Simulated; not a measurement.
# An added Pb started as a split pair with a Pb atom in rocksalt PbS, 65 atoms, charge +2

All numbers come from an electronic-structure code (PAW, plane waves, no spin–orbit coupling) at the single k point (¼, ¼, ¼) without its symmetry partners. The atoms were relaxed with PBEsol in a fixed cell; other functionals are single points on those atoms unless said otherwise. The valence top and gap of the host come from its small cell on a dense mesh, with the band extrema sought between the mesh points, lined up by the mean potential, PBEsol gap 0.19 eV, HSE06 gap 0.71 eV. The charge correction uses an assumed dielectric constant of 170.

Relaxed structure:

```
CELL_PARAMETERS angstrom
11.80000 0.00000 0.00000
0.00000 11.80000 0.00000
0.00000 0.00000 11.80000
ATOMIC_POSITIONS crystal
S 0.24789 0.99828 0.00132
S 0.24998 0.99706 0.50128
S 0.24825 0.49843 0.00178
S 0.24643 0.49583 0.50330
S 0.74785 0.99706 0.00367
S 0.75159 0.00115 0.50527
S 0.74978 0.49583 0.00033
S 0.75967 0.48783 0.51353
S 0.99812 0.24805 0.00132
S 0.99690 0.25014 0.50128
S 0.99690 0.74801 0.00367
S 0.00099 0.75175 0.50527
S 0.49828 0.24840 0.00178
S 0.49567 0.24659 0.50329
S 0.49567 0.74993 0.00033
S 0.48767 0.75984 0.51353
S 0.99740 0.99755 0.25313
S 0.99923 0.99940 0.75279
S 0.99915 0.49622 0.24969
S 0.99717 0.49974 0.75097
S 0.49606 0.99931 0.24968
S 0.49958 0.99733 0.75097
S 0.48712 0.48728 0.24062
S 0.49587 0.49603 0.75285
S 0.24826 0.24842 0.25163
S 0.24782 0.24798 0.75150
S 0.24654 0.74989 0.24939
S 0.24980 0.74794 0.75065
S 0.74973 0.24670 0.24939
S 0.74777 0.24996 0.75065
S 0.75941 0.75957 0.24187
S 0.75141 0.75158 0.75497
Pb 0.99848 0.99865 0.00157
Pb 0.00328 0.00345 0.50316
Pb 0.00160 0.49661 0.99726
Pb 0.99748 0.49744 0.50233
Pb 0.49644 0.00176 0.99726
Pb 0.49727 0.99764 0.50233
Pb 0.49585 0.49601 0.00242
Pb 0.47312 0.47329 0.52563
Pb 0.24677 0.24693 0.00007
Pb 0.24318 0.24335 0.50159
Pb 0.24316 0.74837 0.99695
Pb 0.24909 0.74886 0.50228
Pb 0.74820 0.24333 0.99695
Pb 0.74869 0.24926 0.50228
Pb 0.74861 0.74878 0.00307
Pb 0.77429 0.77446 0.52822
Pb 0.24376 0.00181 0.24990
Pb 0.24799 0.99866 0.75195
Pb 0.24886 0.49621 0.24946
Pb 0.24341 0.49657 0.75526
Pb 0.74887 0.99767 0.25094
Pb 0.74962 0.00325 0.75697
Pb 0.77170 0.47362 0.22712
Pb 0.74861 0.49729 0.75134
Pb 0.00165 0.24393 0.24990
Pb 0.99850 0.24816 0.75194
Pb 0.99751 0.74904 0.25094
Pb 0.00308 0.74980 0.75698
Pb 0.49605 0.24902 0.24946
Pb 0.49640 0.24358 0.75526
Pb 0.47345 0.77186 0.22712
Pb 0.49712 0.74877 0.75134
Pb 0.62405 0.62422 0.37856
```

Chemical potentials μ are those of reference phases of the elements at zero temperature by the same functional (the usual solids, diamond for C, grey Sn, and the molecules H2, N2, O2, F2, Cl2, Br2 and S8).

```csv
functional,E(defect) − E(host) − Σ nμ + q·E_VBM (eV),monopole (eV),alignment (eV),formation energy at E_F = VBM (eV),moment (μB),"wall time, shared host"
PBEsol,1.49,0.04,0.09,1.62,0 (no spin),37 s on NVIDIA H100 (relaxation)
HSE06,1.59,0.04,0.10,1.73,0 (no spin),75 s on NVIDIA H100
```

Task: How does the monopole term follow by hand for this cubic cell?

Result: q²·α·e²/(4πε₀)/(2εL) with the Madelung constant α = 2.837 and e²/4πε₀ = 14.40 eV·Å: 4 × 2.837 × 14.40 / (2 × 170 × 11.800) = 0.04 eV.

HSE06 one-electron levels near the gap (the ten most localised at most), from the host's valence top, not corrected for the charge's images:

```
level (eV)  spin  filling  atoms sharing it  element of the atom with most weight
     -0.29  both     2.00              45.4                                spread
```

All elements are taken at their own reference at once; growth conditions shift these energies, within the limits that competing phases set.

One k point and a cell of this size can leave errors of several tenths of an eV in such numbers.
